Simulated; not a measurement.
Al2InSb3 as one 6-atom ordering on the zincblende lattice, 6 atoms and 64 valence electrons in a cell of about 187 Å³, was run 7 times, each time on 4 threads of Arm Neoverse V2 (shared host). The times are single readings and vary with the host's load.

| run | k mesh | irreducible k | cutoff (eV) | plane waves | bands | SCF iterations | wall time | peak host memory (GiB) |
| --- | --- | --- | --- | --- | --- | --- | --- | --- |
| relaxation, PBE | 6×6×6 | 46 | 420 | 3711 | 39 | 37 | ? | ? |
| relaxation, r2SCAN | 6×6×6 | 46 | 500 | 4747 | 39 | 35 | ? | ? |
| bands, PBE | 8×8×8 | 95 | 420 | 3683 | 37 | 7 | 28 s | 0.95 |
| single point, r2SCAN | 8×8×8 | 95 | 500 | 4747 | 37 | 7 | 37 s | 1.2 |
| single point, HSE06 | 4×4×4 | 18 | 420 | 3683 | 37 | 16 | 3.6 min | 4.5 |
| single point, PBE+SOC | 8×8×8 | 95 | 420 | 3683 | 74 | 8 | ? | ? |
| single point, PBE0 | 4×4×4 | 18 | 420 | 3683 | 37 | 18 | 3.6 min | 4.5 |

(1) Estimate the missing times and memories.

Results:

(1)

| run | wall time | peak host memory (GiB) |
| --- | --- | --- |
| relaxation, PBE | 36 s | 0.64 |
| single point, PBE+SOC | 2.1 min | 2.7 |
| relaxation, r2SCAN | 83 s | 1 |

Only the levels marked +SOC include spin-orbit coupling.
